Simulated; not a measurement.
A trial structure of ErC₃ was built thus: random cell by space group and Wyckoff sites (P2_1/c, No. 14). Lengths were set from tabulated atomic sizes, so they are only a guess.

```cif
data_structure
_symmetry_space_group_name_H-M 'P2_1/c'
_symmetry_Int_Tables_number 14
_cell_length_a 6.1468
_cell_length_b 4.6195
_cell_length_c 5.6017
_cell_angle_alpha 90.000
_cell_angle_beta 112.270
_cell_angle_gamma 90.000
_cell_volume 147.20
loop_
_atom_site_label
_atom_site_type_symbol
_atom_site_symmetry_multiplicity
_atom_site_Wyckoff_symbol
_atom_site_fract_x
_atom_site_fract_y
_atom_site_fract_z
_atom_site_occupancy
Er1 Er 2 b 0.50000 0.00000 0.00000 1
C1 C 2 c 0.00000 0.00000 0.50000 1
C2 C 4 e 0.66333 0.24518 0.77727 1
```

Level of theory: DFT PBE, scalar-relativistic, plane waves, PAW, and for the lanthanide a 4f-in-core norm-conserving potential. Cutoff 770 eV, Gaussian smearing, Γ-centred meshes. Cell and atoms relax first on a coarse mesh, the cell is then made exact in the group found at 0.06 to 0.08 Å, and last on a converged mesh; the steps can't lower the symmetry of their start. No spin polarisation.

A guess keeps its type if space group and coordination stay and the shape of the cell changes little (axis ratios within about 15 %, angles within 6°); the volume may change.

Question: Does this structure survive the relaxation?

Answer: It doesn't keep its type. The symmetry goes from P2_1/c (No. 14) to R-3m (No. 166), and the primitive cell from 8 to 4 atoms. The volume per atom shrinks by 18.8 %, from 18.4 to 14.9 Å³. The shortest distance goes from 1.90 Å (Er–C) to 1.31 Å (C–C). Counting neighbours within 15 % of an atom's shortest distance, the start has C 1/2, Er 2 and the end C 1/2, Er 6. In detail, at the end around Er lie 6 C at 2.47 Å; C on a site of symmetry -3m has 2 C at 1.31 Å; C on a site of symmetry 3m is surrounded by 1 C at 1.31 Å and 3 Er at 2.47 Å.

```
CELL_PARAMETERS angstrom
1.81834 1.04982 5.21747
-1.81834 1.04982 5.21747
0.00000 -2.09963 5.21747
ATOMIC_POSITIONS crystal
Er 0.00000 0.00000 0.00000
C 0.50000 0.50000 0.50000
C 0.58367 0.58367 0.58367
C 0.41633 0.41633 0.41633
```

The zero of energy is the elements' standard structures at the same level; no fitted shifts are applied.

Question: At what energy does it end?

Answer: +0.25 eV/atom. The separate elements lie lower, so it is unstable against them.

The last run used a 12×12×8 mesh (in the run's order of axes) for its 4-atom cell and Gaussian smearing of 0.10 eV. An odd number of valence electrons (the lanthanide is held trivalent, its 4f shell in the core) allows no gap without spin; another valence of the lanthanide, a larger cell or a magnetic state could open one. The reference form of C is held partly by dispersion forces, which this level lacks. A later test with randomly moved atoms came back to the same energy, though modes that don't fit the test's cell weren't probed.

The lanthanide is trivalent by construction, without f bands, f moments or other valences. The reference runs of the other elements, and any phases without the lanthanide, used 420 eV, which shifts energies against them by under 10 meV/atom. The lanthanide's reference is the lowest of its hcp, dhcp and fcc cells.

In counts of neighbours, a slash parts the counts of unlike sites.

Time and hardware: of two of the runs behind this (PBE cell relaxation; inputs of 4 to 8 atoms), the shorter needed 68 s of wall time and the longer 2.2 min, on one thread of Intel Xeon 6975P-C (Granite Rapids). Launch command: `dft run input.yaml --threads 1 --pin off --max-ram 2816MiB --backend cpu --events-out ev --progress --plain --runs-dir out`. The hosts were shared, so the times are rough. The program was a development build.
